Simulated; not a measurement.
## VF2: relaxation

Input:

```yaml
crystal:
  lattice:
    - [5.02057271, 0.0, 0.0]
    - [0.0, 5.02057271, 0.0]
    - [0.0, 0.0, 3.30028189]
  atoms:
    - { symbol: V, position: [0.0, 0.0, 0.0], spin: 3.0 }
    - { symbol: V, position: [0.5, 0.5, 0.5], spin: 3.0 }
    - { symbol: F, position: [0.304, 0.304, 0.0] }
    - { symbol: F, position: [0.696, 0.696, 0.0] }
    - { symbol: F, position: [0.804, 0.196, 0.5] }
    - { symbol: F, position: [0.196, 0.804, 0.5] }
kpoints:
  mp_grid: { grid: [5, 5, 7], shift: [0, 0, 0] }
magnetization:
  spin_polarized: true
scf:
  occupations: { method: fermi_dirac, width: 0.0107 }
  lower_state_search: "off"
hamiltonian:
  pseudopotentials: { kind: paw }
  xc: pbe
basis:
  ecutwfc: 420
  fft_grid_basis: typed
relax:
  max_steps: 80
output:
  forces: true
  stress: true
  eigenvalues: true
  bader: true
  populations: true
  elf: true
  write_potential: true
  volumetric_format: npy
  dos:
    e_range: [-12, 8]
    de: 0.05
    projected: { site_lists: { F: [F], V: [V] } }
  write_density: true
checkpoint:
  read: saved_state
```

Launch command:

```bash
dft run input.yaml --threads 2 --pin off --max-ram 4096MiB --backend cpu --events-out ev --progress --plain --runs-dir out
```

Origin of the cell: a known structure type with other elements, at an estimated volume, so it need not be a known compound.

The saved state is a converged single point of the same cell, with its larger moments on V1 up, V2 up.

Steps:

```tsv
step	ΔF (meV/atom)	max force component (eV/Å)	SCF iterations	step was
1	0.0	0.101	11	accepted
2	-0.5	0.066	4	accepted
3	-0.9	0.002	5	accepted
4	-0.9	0.002	2	accepted
```

Step 1, with forces in eV/Å:

```xyz
6
Lattice="5.021 0.000 0.000 0.000 5.021 0.000 0.000 0.000 3.300" Properties=species:S:1:pos:R:3:forces:R:3 pbc="T T T" step=1
V     0.000    0.000    0.000    0.000    0.000    0.000
V     2.510    2.510    1.650    0.000    0.000    0.000
F     1.526    1.526    0.000    0.101    0.101    0.000
F     3.494    3.494    0.000   -0.101   -0.101    0.000
F     4.037    0.984    1.650    0.101   -0.101    0.000
F     0.984    4.037    1.650   -0.101    0.101    0.000
```

Step 2, with forces in eV/Å:

```xyz
6
Lattice="5.021 0.000 0.000 0.000 5.021 0.000 0.000 0.000 3.300" Properties=species:S:1:pos:R:3:forces:R:3 pbc="T T T" step=2
V     0.000    0.000    0.000    0.000    0.000    0.000
V     2.510    2.510    1.650    0.000    0.000    0.000
F     1.531    1.531    0.000    0.066    0.066    0.000
F     3.490    3.490    0.000   -0.066   -0.066    0.000
F     4.041    0.979    1.650    0.066   -0.066    0.000
F     0.979    4.041    1.650   -0.066    0.066    0.000
```

Step 4, with forces in eV/Å:

```xyz
6
Lattice="5.021 0.000 0.000 0.000 5.021 0.000 0.000 0.000 3.300" Properties=species:S:1:pos:R:3:forces:R:3 pbc="T T T" step=4
V     0.000    0.000    0.000    0.000    0.000    0.000
V     2.510    2.510    1.650    0.000    0.000    0.000
F     1.540    1.540    0.000    0.002    0.002    0.000
F     3.481    3.481    0.000   -0.002   -0.002    0.000
F     4.050    0.970    1.650    0.002   -0.002    0.000
F     0.970    4.050    1.650   -0.002    0.002    0.000
```

```yaml
Free_energy_lowered_by: 0.9 meV/atom
Final_pressure: -6.37 GPa
Relaxation_steps_listed: 4
Gap_on_the_mesh: 0.73 eV
Site_moments_at_the_end_small_spheres_which_read_low: V1 +2.3, V2 +2.3 μB
Total_moment: 6.00 μB
```

Caveats: the SCF threshold is looser than advised for a stress; the relaxation held the start's symmetry, so the end may be a saddle point.

It ran for 37 s on 2 threads of Arm Neoverse V2, with other jobs on the host, peak memory 0.43 GiB, from a saved density.
